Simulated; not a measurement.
## armchair GaN nanoribbon (N = 6, H edges): bands under strain

Aim: is the armchair GaN nanoribbon (N = 6, H edges) a metal or a semiconductor?

Calculated with an electronic-structure code; DFT PBE, plane waves, PAW; relaxation of a wire's period, in the first sound run; inputs show where later runs differ.

## Step 1: Starting point

The cell holds 16 atoms: 6 Ga, 6 N and 4 H. Cell: a = 17.661 Å, b = 7.000 Å, c = 5.550 Å, α = 90.0°, β = 90.0°, γ = 90.0°. Vacuum lies along a and b. The structure's axis is c.

Structure file:

```xyz
16
Lattice="17.6610 0.0000 0.0000 0.0000 7.0000 0.0000 0.0000 0.0000 5.5500" Properties=species:S:1:pos:R:3
Ga    4.8250    3.5000    0.0000
Ga    8.0293    3.5000    0.0000
Ga   11.2336    3.5000    0.0000
N     4.8250    3.5000    1.8500
N     8.0293    3.5000    1.8500
N    11.2336    3.5000    1.8500
H    14.1608    3.5000    2.0100
H     3.9417    3.5000    2.3600
Ga    6.4272    3.5000    2.7750
Ga    9.6315    3.5000    2.7750
Ga   12.8358    3.5000    2.7750
N     6.4272    3.5000    4.6250
N     9.6315    3.5000    4.6250
N    12.8358    3.5000    4.6250
H     3.5000    3.5000    4.7850
H    13.7191    3.5000    5.1350
```

## Step 2: The relaxed wire

Band widths follow the bond lengths, so the wire is relaxed first. The atoms and the third cell vector are free; the box across stays fixed as vacuum. A Fermi-Dirac smearing is set since the result may be a metal. The pressure printed is a third of the stress's trace over the whole box, vacuum included; only the stress along the axis is relaxed.

File input.yaml:

```yaml
crystal:
  lattice:
    - [17.661, 0.0, 0.0]
    - [0.0, 7.0, 0.0]
    - [0.0, 0.0, 5.55]
  atoms:
    - { symbol: Ga, position: [0.273201906, 0.5, 0.0] }
    - { symbol: Ga, position: [0.454635234, 0.5, 0.0] }
    - { symbol: Ga, position: [0.636068561, 0.5, 0.0] }
    - { symbol: "N", position: [0.273201906, 0.5, 0.333333333] }
    - { symbol: "N", position: [0.454635234, 0.5, 0.333333333] }
    - { symbol: "N", position: [0.636068561, 0.5, 0.333333333] }
    - { symbol: H, position: [0.801810357, 0.5, 0.362162162] }
    - { symbol: H, position: [0.223185151, 0.5, 0.425225225] }
    - { symbol: Ga, position: [0.36391857, 0.5, 0.5] }
    - { symbol: Ga, position: [0.545351897, 0.5, 0.5] }
    - { symbol: Ga, position: [0.726785225, 0.5, 0.5] }
    - { symbol: "N", position: [0.36391857, 0.5, 0.833333333] }
    - { symbol: "N", position: [0.545351897, 0.5, 0.833333333] }
    - { symbol: "N", position: [0.726785225, 0.5, 0.833333333] }
    - { symbol: H, position: [0.198176774, 0.5, 0.862162162] }
    - { symbol: H, position: [0.77680198, 0.5, 0.925225225] }
kpoints:
  mp_grid: { grid: [1, 1, 15] }
scf:
  occupations: { method: fermi_dirac, width: 0.05 }
hamiltonian:
  xc: pbe
relax:
  cell: { fix: [a, b, alpha, beta, gamma] }
  max_steps: 45
  f_tol: 0.03
```

The run is started by

```bash
$ dft run input.yaml --threads 4 --pin off --max-ram 16384MiB --backend cpu --events-out ev --progress --plain --runs-dir out
```

Numbers of over 12 decimals in the logs are rounded to 6 here.

Log:

```text
Engine: dft, aarch64-unknown-linux-gnu
Pseudopotentials: kind: paw
Pseudopotential: Ga, paw, valence charge 13, recommended cutoff 420 eV (normal), Ga.paw
Pseudopotential: N, paw, valence charge 5, recommended cutoff 420 eV (normal), N.paw
Pseudopotential: H, paw, valence charge 1, recommended cutoff 420 eV (normal), H.paw
Functional definition: PBE
  parameter kappa = 0.804
  parameter beta = 0.066725
  exchange = pbe_x(kappa = kappa, mu = beta*pi^2/3)
  correlation = pbe_c(beta = beta)
Crystal: 16 atoms, lattice volume = 686.130 Å³
Basis set: ecut = 420 eV, 13351 PW (Γ), exchange–correlation on 240×96×80 points (8 copies of the dense FFT grid, shifted against one another)
Bands: 72, of which v1, the nominal top of the filled ones, is band 56 counted from 1 (55 counted from 0)
Symmetry: 4 space group operations
Space group: Pmc21 (ITA 26), of the structure as read, at distance tolerance 8.8e-5 Å
k-points: 8 of 15 (time reversal used)
Non-local potential: Ga, projectors of the file, l = 0: 2, l = 1: 2, l = 2: 3, l = 3: 1
Non-local potential: N, projectors of the file, l = 0: 2, l = 1: 2, l = 2: 1
Non-local potential: H, projectors of the file, l = 0: 2, l = 1: 1
PAW form: soft (Blöchl's): semilocal exchange-correlation on the pseudo side does not see the compensation charge
PAW one-centre angular grid: Ga, 590 points (default); XC on 64 Gauss nodes
PAW one-centre angular grid: N, 110 points (default); XC on 64 Gauss nodes
PAW one-centre angular grid: H, 110 points (default); XC on 64 Gauss nodes
Initial density: superposition of atomic densities (neutral atoms: chi_scale 0, normalization atom), corrected by the library's trained network
Initial wavefunctions: pseudopotential atomic-orbital guess
Functional: x = pbe(κ = 0.804, μ = 0.219515), c = pbe(β = 0.066725)
SCF iter   1: F=—  HF=-25066.427233 eV  |F-HF|=—  |Δ(HF+E_count)|=         —  Δρ=2.11e-3  dr2=2.18e-2  ethr=1.77e-3  ⟨swp⟩=6.2  Hψ=2517  notcnv=0  defer=8
preconditioner: auto → Resta (q_TF=auto, 2.017 Å⁻¹)  ε∞=2.0  [insulator: Δε(μ)=2.678 eV  Ē_g=14.836 eV  σ=0.050 eV  W_gap=1.00  n_scr=88 (ndim 8)  ℏωp=15.0 eV  f_vac=0.644  D(μ)=0.00/eV (n_scr^D=0)  ε∞_Penn≈2.0  vacuum switching on, ρ_ref=1.6e-2 e/Å³]
SCF iter   2: F=—  HF=-25066.438324 eV  |F-HF|=—  |Δ(HF+E_count)|=   1.11e-2  Δρ=9.24e-4  dr2=4.85e-3  ethr=1.95e-5  ⟨swp⟩=2.0  Hψ=887  notcnv=0  defer=65
SCF iter   3: F=—  HF=-25066.442499 eV  |F-HF|=—  |Δ(HF+E_count)|=   4.18e-3  Δρ=5.13e-4  dr2=1.39e-3  ethr=4.33e-6  ⟨swp⟩=2.0  Hψ=782  notcnv=0  defer=65
SCF iter   4: F=—  HF=-25066.443140 eV  |F-HF|=—  |Δ(HF+E_count)|=   6.40e-4  Δρ=1.14e-4  dr2=1.01e-4  ethr=1.24e-6  ⟨swp⟩=2.2  Hψ=1022  notcnv=0  defer=65
SCF iter   5: F=—  HF=-25066.443149 eV  |F-HF|=—  |Δ(HF+E_count)|=   9.19e-6  Δρ=6.57e-5  dr2=3.28e-5  ethr=8.98e-8  ⟨swp⟩=2.0  Hψ=959  notcnv=0  defer=65
SCF iter   6: F=—  HF=-25066.443049 eV  |F-HF|=—  |Δ(HF+E_count)|=   1.00e-4  Δρ=1.81e-5  dr2=1.94e-6  ethr=2.93e-8  ⟨swp⟩=2.0  Hψ=724  notcnv=0  defer=65
SCF iter   7: F=—  HF=-25066.443051 eV  |F-HF|=—  |Δ(HF+E_count)|=   2.76e-6  Δρ=9.22e-6  dr2=5.33e-7  ethr=1.73e-9  ⟨swp⟩=2.0  Hψ=959  notcnv=0  defer=65
SCF iter   8: F=-25066.443051 eV  HF=-25066.443051 eV  |F-HF|=3.63e-8  |Δ(HF+E_count)|=   1.54e-7  Δρ=1.86e-6  dr2=2.10e-8  ethr=8.93e-11  ⟨swp⟩=3.0  Hψ=2106  notcnv=0
SCF 1 converged in 8 iterations: F = -25066.443051 eV  dr2 = 2.10e-8
  greatest PAW one-centre occupation: 0.996 electrons in one spin orbital (limit 2), on the Ga atom at site 0 (counted from 0), in its partial waves of l = 2
relax step   1: F+E_penalty+E_count = -25066.44305147 eV  Δ(F+E_penalty+E_count) = +0.000e0 eV  max|allowed force component| = 5.291e-1 eV/Å  Δτ_max = 0.0000 Å  P = +0.151 GPa  Ω = 686.130 Å³  fix = [a, b, alpha, beta, gamma]  reactions: a +0.121, b +0.194 GPa  (8 SCF iters, dr2 threshold 1.00e-7 eV, accepted)
Crystal: 16 atoms, lattice volume = 687.486 Å³
Basis set: ecut = 420 eV, 13379 PW (Γ), exchange–correlation on 240×96×80 points (8 copies of the dense FFT grid, shifted against one another)
Initial density: handed on by an earlier stage of this run
Initial wavefunctions: those handed on with the density
iter 1 solved again at ethr=6.91e-5 eV; its pass at ethr=3.10e-3 eV (dr2=7.74e-2 eV) is discarded
SCF iter   1: F=—  HF=-25066.549564 eV  |F-HF|=—  |Δ(HF+E_count)|=         —  Δρ=3.97e-3  dr2=8.10e-2  ethr=6.91e-5  ⟨swp⟩=3.1  Hψ=2421  notcnv=0
preconditioner: auto → Resta (q_TF=auto, 2.016 Å⁻¹)  ε∞=2.0  [insulator: Δε(μ)=2.742 eV  Ē_g=14.817 eV  σ=0.050 eV  W_gap=1.00  n_scr=88 (ndim 8)  ℏωp=15.0 eV  f_vac=0.644  D(μ)=0.00/eV (n_scr^D=0)  ε∞_Penn≈2.0  vacuum switching on, ρ_ref=1.6e-2 e/Å³]
SCF iter   2: F=—  HF=-25066.528758 eV  |F-HF|=—  |Δ(HF+E_count)|=   2.08e-2  Δρ=1.86e-3  dr2=1.21e-2  ethr=6.91e-5  ⟨swp⟩=2.4  Hψ=867  notcnv=0
SCF iter   3: F=—  HF=-25066.527680 eV  |F-HF|=—  |Δ(HF+E_count)|=   1.08e-3  Δρ=8.14e-4  dr2=4.40e-3  ethr=1.08e-5  ⟨swp⟩=2.2  Hψ=1021  notcnv=0
SCF iter   4: F=—  HF=-25066.526895 eV  |F-HF|=—  |Δ(HF+E_count)|=   7.85e-4  Δρ=2.53e-4  dr2=2.91e-4  ethr=3.93e-6  ⟨swp⟩=2.0  Hψ=1021  notcnv=0
SCF iter   5: F=—  HF=-25066.526810 eV  |F-HF|=—  |Δ(HF+E_count)|=   8.50e-5  Δρ=8.25e-5  dr2=3.94e-5  ethr=2.59e-7  ⟨swp⟩=2.0  Hψ=839  notcnv=0
SCF iter   6: F=—  HF=-25066.526811 eV  |F-HF|=—  |Δ(HF+E_count)|=   6.90e-7  Δρ=2.53e-5  dr2=3.39e-6  ethr=3.51e-8  ⟨swp⟩=2.0  Hψ=814  notcnv=0
SCF iter   7: F=-25066.526812 eV  HF=-25066.526812 eV  |F-HF|=6.73e-8  |Δ(HF+E_count)|=   1.22e-6  Δρ=9.24e-6  dr2=5.10e-7  ethr=1.43e-9  ⟨swp⟩=5.0  Hψ=2022  notcnv=0
SCF 2 converged in 7 iterations: F = -25066.526812 eV  dr2 = 5.10e-7
  greatest PAW one-centre occupation: 0.996 electrons in one spin orbital (limit 2), on the Ga atom at site 10 (counted from 0), in its partial waves of l = 2
relax step   2: F+E_penalty+E_count = -25066.52681186 eV  Δ(F+E_penalty+E_count) = -8.376e-2 eV  max|allowed force component| = 2.382e-1 eV/Å  Δτ_max = 0.0519 Å  P = +0.068 GPa  Ω = 687.486 Å³  energy of the carried Pulay correction = -9.089e-4 eV  fix = [a, b, alpha, beta, gamma]  reactions: a +0.028, b +0.192 GPa  (7 SCF iters, dr2 threshold 1.60e-6 eV, accepted)
Crystal: 16 atoms, lattice volume = 688.724 Å³
Basis set: ecut = 420 eV, 13403 PW (Γ), exchange–correlation on 240×96×80 points (8 copies of the dense FFT grid, shifted against one another)
iter 1 solved again at ethr=1.76e-5 eV; its pass at ethr=3.10e-3 eV (dr2=1.97e-2 eV) is discarded
SCF iter   1: F=—  HF=-25066.540805 eV  |F-HF|=—  |Δ(HF+E_count)|=         —  Δρ=1.83e-3  dr2=1.69e-2  ethr=1.76e-5  ⟨swp⟩=2.8  Hψ=2262  notcnv=0
preconditioner: auto → Resta (q_TF=auto, 2.016 Å⁻¹)  ε∞=2.0  [insulator: Δε(μ)=2.745 eV  Ē_g=14.805 eV  σ=0.050 eV  W_gap=1.00  n_scr=88 (ndim 8)  ℏωp=15.0 eV  f_vac=0.644  D(μ)=0.00/eV (n_scr^D=0)  ε∞_Penn≈2.0  vacuum switching on, ρ_ref=1.6e-2 e/Å³]
SCF iter   2: F=—  HF=-25066.536613 eV  |F-HF|=—  |Δ(HF+E_count)|=   4.19e-3  Δρ=8.21e-4  dr2=2.45e-3  ethr=1.51e-5  ⟨swp⟩=2.0  Hψ=736  notcnv=0
SCF iter   3: F=—  HF=-25066.536481 eV  |F-HF|=—  |Δ(HF+E_count)|=   1.33e-4  Δρ=4.01e-4  dr2=1.12e-3  ethr=2.19e-6  ⟨swp⟩=2.0  Hψ=1024  notcnv=0
SCF iter   4: F=—  HF=-25066.536234 eV  |F-HF|=—  |Δ(HF+E_count)|=   2.47e-4  Δρ=1.13e-4  dr2=5.39e-5  ethr=1.00e-6  ⟨swp⟩=2.0  Hψ=1019  notcnv=0
SCF iter   5: F=—  HF=-25066.536241 eV  |F-HF|=—  |Δ(HF+E_count)|=   7.12e-6  Δρ=3.49e-5  dr2=7.74e-6  ethr=4.81e-8  ⟨swp⟩=2.0  Hψ=838  notcnv=0
SCF iter   6: F=-25066.536241 eV  HF=-25066.536242 eV  |F-HF|=4.47e-7  |Δ(HF+E_count)|=   5.02e-7  Δρ=1.37e-5  dr2=1.24e-6  ethr=1.43e-9  ⟨swp⟩=5.0  Hψ=2036  notcnv=0
SCF 3 converged in 6 iterations: F = -25066.536241 eV  dr2 = 1.24e-6
relax step   3: F+E_penalty+E_count = -25066.53624137 eV  Δ(F+E_penalty+E_count) = -9.430e-3 eV  max|allowed force component| = 5.810e-2 eV/Å  Δτ_max = 0.0265 Å  P = +0.060 GPa  Ω = 688.724 Å³  energy of the carried Pulay correction = -1.737e-3 eV  fix = [a, b, alpha, beta, gamma]  reactions: a +0.024, b +0.191 GPa  (6 SCF iters, dr2 threshold 1.60e-6 eV, accepted)
[...]
relax step   4: F+E_penalty+E_count = -25066.53660332 eV  Δ(F+E_penalty+E_count) = -3.619e-4 eV  max|allowed force component| = 1.552e-2 eV/Å  Δτ_max = 0.0064 Å  P = +0.063 GPa  Ω = 688.897 Å³  energy of the carried Pulay correction = -1.853e-3 eV  fix = [a, b, alpha, beta, gamma]  reactions: a +0.002, b +0.191 GPa  (5 SCF iters, dr2 threshold 2.11e-7 eV, accepted)
Initial wavefunctions: pseudopotential atomic-orbital guess (no wavefunctions were taken with the density)
iter 1 solved again at ethr=8.33e-8 eV; its pass at ethr=3.10e-3 eV (dr2=9.33e-5 eV) is discarded
SCF iter   1: F=—  HF=-25066.535188 eV  |F-HF|=—  |Δ(HF+E_count)|=         —  Δρ=6.58e-5  dr2=8.60e-7  ethr=8.33e-8  ⟨swp⟩=4.0  Hψ=4356  notcnv=0
preconditioner: auto → Resta (q_TF=auto, 2.016 Å⁻¹)  ε∞=2.0  [insulator: Δε(μ)=2.753 eV  Ē_g=14.801 eV  σ=0.050 eV  W_gap=1.00  n_scr=88 (ndim 8)  ℏωp=15.0 eV  f_vac=0.643  D(μ)=0.00/eV (n_scr^D=0)  ε∞_Penn≈2.0  vacuum switching on, ρ_ref=1.6e-2 e/Å³]
SCF iter   2: F=—  HF=-25066.537416 eV  |F-HF|=—  |Δ(HF+E_count)|=   2.23e-3  Δρ=3.31e-5  dr2=2.48e-7  ethr=7.68e-10  ⟨swp⟩=2.9  Hψ=1095  notcnv=0
SCF iter   3: F=—  HF=-25066.538456 eV  |F-HF|=—  |Δ(HF+E_count)|=   1.04e-3  Δρ=7.95e-6  dr2=7.97e-8  ethr=2.21e-10  ⟨swp⟩=3.0  Hψ=1123  notcnv=0
SCF iter   4: F=—  HF=-25066.538546 eV  |F-HF|=—  |Δ(HF+E_count)|=   9.06e-5  Δρ=1.01e-6  dr2=6.86e-9  ethr=7.12e-11  ⟨swp⟩=3.0  Hψ=1082  notcnv=0
SCF iter   5: F=—  HF=-25066.538549 eV  |F-HF|=—  |Δ(HF+E_count)|=   2.20e-6  Δρ=8.30e-7  dr2=5.79e-9  ethr=6.13e-12  ⟨swp⟩=3.0  Hψ=1077  notcnv=0
SCF iter   6: F=—  HF=-25066.538549 eV  |F-HF|=—  |Δ(HF+E_count)|=   4.55e-8  Δρ=1.70e-7  dr2=2.12e-10  ethr=5.17e-12  ⟨swp⟩=2.8  Hψ=1008  notcnv=0
SCF iter   7: F=-25066.538549 eV  HF=-25066.538549 eV  |F-HF|=5.97e-10  |Δ(HF+E_count)|=  1.96e-10  Δρ=5.99e-8  dr2=1.75e-11  ethr=1.00e-12  ⟨swp⟩=5.0  Hψ=1764  notcnv=0
SCF 5 converged in 7 iterations: F = -25066.538549 eV  dr2 = 1.75e-11
relax step   5: F+E_penalty+E_count = -25066.53854856 eV  Δ(F+E_penalty+E_count) = -1.945e-3 eV  max|allowed force component| = 1.571e-2 eV/Å  Δτ_max = 0.0000 Å  P = +0.066 GPa  Ω = 688.897 Å³  fix = [a, b, alpha, beta, gamma]  reactions: a -0.001, b +0.203 GPa  stress off target by 3.74e-3 GPa on what of the cell is left free  SCF on the basis re-selected at this cell (its energy is not comparable with the rows above)  (7 SCF iters)
basis re-selected at this cell: Δ(F+E_penalty+E_count) = -1.945e-3 eV, ΔP = +0.003 GPa vs the last step (what re-selecting the basis moved, of the pressure what is left beyond the Pulay correction that the steps carried, after the strain that the cell walked since its last selection, with what the two solves' SCF thresholds leave and, on support functions, any second-order correction that the steps lacked; it is no m [...]
SCF converged after 7 iterations
Free energy (F): -25066.538549 eV
Harris-Foulkes:  -25066.538549 eV  (|F-HF|=5.97e-10)
Internal energy: -25066.538549 eV  (E = F + TS)
E sigma→0 (E₀):  -25066.538549 eV
Fermi energy:    -0.954661 eV
--- Per-component energies (eV) ---
  E_band       = -1327.113110
  E_kinetic    = 1522.908185
  E_local      = -40896.264578  (includes V_loc(G=0)·N_el)
  E_nonlocal   = 2840.300471
  E_hartree    = 19323.564464
  E_xc         = -801.562605
  E_vxc        = -839.863751  (∫ρ·V_xc dr)
  E_paw        = -12709.490356  (= ΣΔE_a)
  E_vpaw       = -2601.317272  (= ΣTr[D̂ρ^β])
  E_aug_tail   = -0.005256  (compensation charges beyond the density's cutoff)
  E_ewald      = 5654.011127
  E_smearing   = -0.000000  (= −TS)
  E_closure    = 0.000000  (closes the sum)
  Σ components = -25066.538549   (vs F -25066.538549, Δ=0.00e0)
--- Forces (eV/Å), atoms counted from 1 ---
  atom   1  Ga    -0.01022964     0.00000000     0.00116192
  atom   2  Ga    -0.00160662     0.00000000     0.00149483
  atom   3  Ga     0.00499902     0.00000000    -0.00368406
  atom   4  N      0.00006002     0.00000000     0.01570723
  atom   5  N      0.00466936     0.00000000    -0.00060605
  atom   6  N     -0.00367695     0.00000000    -0.00272049
  atom   7  H     -0.00227524     0.00000000     0.00209872
  atom   8  H      0.00630573     0.00000000    -0.01345245
  atom   9  Ga    -0.00499902     0.00000000    -0.00368406
  atom  10  Ga     0.00160662     0.00000000     0.00149483
  atom  11  Ga     0.01022964     0.00000000     0.00116192
  atom  12  N      0.00367695     0.00000000    -0.00272049
  atom  13  N     -0.00466936     0.00000000    -0.00060605
  atom  14  N     -0.00006002     0.00000000     0.01570723
  atom  15  H      0.00227524     0.00000000     0.00209872
  atom  16  H     -0.00630573     0.00000000    -0.01345245
  max |Σ_I F_I| component: 7.34e-7 eV/Å
--- Stress (GPa, compression-positive) ---
       -0.001341       0.000000       0.000000
        0.000000       0.202781       0.000000
        0.000000       0.000000      -0.003739
  P = ⅓ Tr σ = 0.0659 GPa (0.659 kbar)
--- Relaxed structure (4 steps of the walk, 4 accepted, 1 SCFs on fresh bases) ---
  F+E_penalty+E_count = -25066.53854856 eV   max|allowed force component| = 1.571e-2 eV/Å   (the final SCF, on the basis selected at the relaxed cell)
  cell:  # Å, volume = 688.8965 Å³
    - [17.661, 0.0, 0.0]
    - [0.0, 7.0, 0.0]
    - [0.0, 0.0, 5.572379]
  atoms:
    - { symbol: Ga, position: [0.271145, 0.5, -0.00270922] }
    - { symbol: Ga, position: [0.454069, 0.5, 0.00448514] }
    - { symbol: Ga, position: [0.635437, 0.5, 0.00519337] }
    - { symbol: N, position: [0.276903, 0.5, 0.325718] }
    - { symbol: N, position: [0.455098, 0.5, 0.337397] }
    - { symbol: N, position: [0.636969, 0.5, 0.337657] }
    - { symbol: H, position: [0.805702, 0.5, 0.360730] }
    - { symbol: H, position: [0.227276, 0.5, 0.418916] }
    - { symbol: Ga, position: [0.364550, 0.5, 0.505193] }
    - { symbol: Ga, position: [0.545918, 0.5, 0.504485] }
    - { symbol: Ga, position: [0.728842, 0.5, 0.497291] }
    - { symbol: N, position: [0.363019, 0.5, 0.837657] }
    - { symbol: N, position: [0.544889, 0.5, 0.837397] }
    - { symbol: N, position: [0.723085, 0.5, 0.825718] }
    - { symbol: H, position: [0.194285, 0.5, 0.860730] }
    - { symbol: H, position: [0.772711, 0.5, 0.918916] }
```

The job ended after 48 s (4 threads of Arm Neoverse V1, shared host; peak memory 1.3 GiB).

Step by step:

| step | energy less that of the first step (eV) | largest force component (eV/Å) | pressure (GPa) | volume (Å³) |
| --- | --- | --- | --- | --- |
| 1 | 0.0000 | 0.5291 | 0.15 | 686.13 |
| 2 | -0.0838 | 0.2382 | 0.07 | 687.49 |
| 3 | -0.0932 | 0.0581 | 0.06 | 688.72 |
| 4 | -0.0936 | 0.0155 | 0.06 | 688.90 |
| 5* | -0.0955 | 0.0157 | 0.07 | 688.90 |

Relaxation steps marked * repeat the geometry before them on a plane-wave basis chosen anew for their cell, so energy and pressure can jump there.

Forces are held to the 4 operations that the run works with; a distortion that breaks them can't arise in this run.

| cell as run | before | after | change |
| --- | --- | --- | --- |
| c (Å) | 5.550 | 5.572 | +0.4 % |

The atoms that moved most (Å, along periodic axes as changes of fractional coordinates times the final cell, across vacuum about the mean position):

| atom | dx | dy | dz | length |
| --- | --- | --- | --- | --- |
| H8 | 0.072 | 0.000 | -0.035 | 0.080 |
| H16 | -0.072 | 0.000 | -0.035 | 0.080 |
| N4 | 0.065 | 0.000 | -0.042 | 0.078 |
| N14 | -0.065 | 0.000 | -0.042 | 0.078 |
| H15 | -0.069 | 0.000 | -0.008 | 0.069 |
| H7 | 0.069 | 0.000 | -0.008 | 0.069 |
| Ga1 | -0.036 | 0.000 | -0.015 | 0.039 |
| Ga11 | 0.036 | 0.000 | -0.015 | 0.039 |

Final coordinates:

```cif
data_structure
_symmetry_space_group_name_H-M 'P 1'
_symmetry_Int_Tables_number 1
_cell_length_a 17.6610
_cell_length_b 7.0000
_cell_length_c 5.5724
_cell_angle_alpha 90.000
_cell_angle_beta 90.000
_cell_angle_gamma 90.000
_cell_volume 688.90
loop_
_atom_site_label
_atom_site_type_symbol
_atom_site_fract_x
_atom_site_fract_y
_atom_site_fract_z
_atom_site_occupancy
Ga1 Ga 0.27114 0.50000 0.99729 1
Ga2 Ga 0.45407 0.50000 0.00449 1
Ga3 Ga 0.63544 0.50000 0.00519 1
N4 N 0.27690 0.50000 0.32572 1
N5 N 0.45510 0.50000 0.33740 1
N6 N 0.63697 0.50000 0.33766 1
H7 H 0.80570 0.50000 0.36073 1
H8 H 0.22728 0.50000 0.41892 1
Ga9 Ga 0.36455 0.50000 0.50519 1
Ga10 Ga 0.54592 0.50000 0.50449 1
Ga11 Ga 0.72884 0.50000 0.49729 1
N12 N 0.36302 0.50000 0.83766 1
N13 N 0.54489 0.50000 0.83740 1
N14 N 0.72308 0.50000 0.82572 1
H15 H 0.19428 0.50000 0.86073 1
H16 H 0.77271 0.50000 0.91892 1
```

Numbers from this step:

```yaml
cell_length_along_the_wire: 5.572 Å
```

The cell's length comes to 5.572 Å with spin left out.

(Continued in part 2 of 3.)

[Logs are printed without paths, hosts, clocks, repeated set-up lines and the standing remarks that a program may print on its own settings, such as how far it seeks lower states.]

[Hosts, paths, dates, database ids (printed as entryN), source tags and the programs' standing remarks are cut or masked in the printed files.]
